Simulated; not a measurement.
The elements of this relaxed trial crystal are hidden behind letters.

```
lattice vectors (Å)
   6.1606    0.0000    0.0000
   0.0000    6.1606    0.0000
   0.0000    0.0000    6.3747
fractional positions
X 0.0000 0.0000 0.0000
X 0.5000 0.5000 0.0000
X 0.5000 0.0000 0.1441
X 0.0000 0.5000 0.8559
X 0.2500 0.7500 0.5000
X 0.7500 0.2500 0.5000
X 0.7500 0.7500 0.5000
X 0.2500 0.2500 0.5000
Z 0.5000 0.0000 0.7327
Z 0.0000 0.5000 0.2673
```

Level of theory: DFT PBE, scalar-relativistic, plane waves, PAW. Cutoff 420 eV, Γ-centred 6×6×6 mesh (10-atom cell), Gaussian smearing of 0.10 eV, no spin polarisation.

| Item | Value |
| --- | --- |
| Space group | P4/nmm (No. 129) |
| Conventional cell | a = 6.161 Å, c = 6.375 Å |
| Volume per atom | 24.19 Å³ |
| Density | 6.60 g/cm³ |
| Formation energy | +0.18 eV/atom |
| Gap on the 6×6×6 mesh of the 10-atom cell | 0 eV (a metal) |

Energies are uncorrected and count from the elements' standard states at the same level.

Q: X is a d-block element of period 5 and Z is a p-block element of period 3. Which elements are they?

A: X = Cd, Z = P, so the formula is Cd4P. Density times volume gives a mean mass of 6.60 × 24.19/1.6605 = 96.1 u per atom, and this set has 96.1 u. Cd on a site of symmetry -4m2 has 4 Cd at 3.21 Å, 4 P at 3.52 Å and 8 Cd at 3.86 Å; Cd on a site of symmetry 4mm has 1 P at 2.62 Å and 8 Cd at 3.15–3.21 Å; around P lie 5 Cd at 2.62–2.64 Å and 4 Cd at 3.52 Å; 1 more site not described. Other sets within the hints have nearly the same mass, so mass alone doesn't settle it; this one was computed.

Symmetry constrained the relaxation, so the result can be a saddle point. Another cell of the same search, in P-1, lies 123 meV/atom lower, so this cell isn't the stable form at this level.

Timing: 3 of the runs behind this (PBE cell relaxation; inputs of 10 atoms) took 59 s to 12 min of wall time each, on one thread of Intel Xeon Platinum 8375C (Ice Lake). Launch command: `dft run input.yaml --threads 1 --pin off --max-ram 2560MiB --backend cpu --events-out ev --progress --plain --runs-dir out`. The hosts were shared with other jobs. The program was a development build.
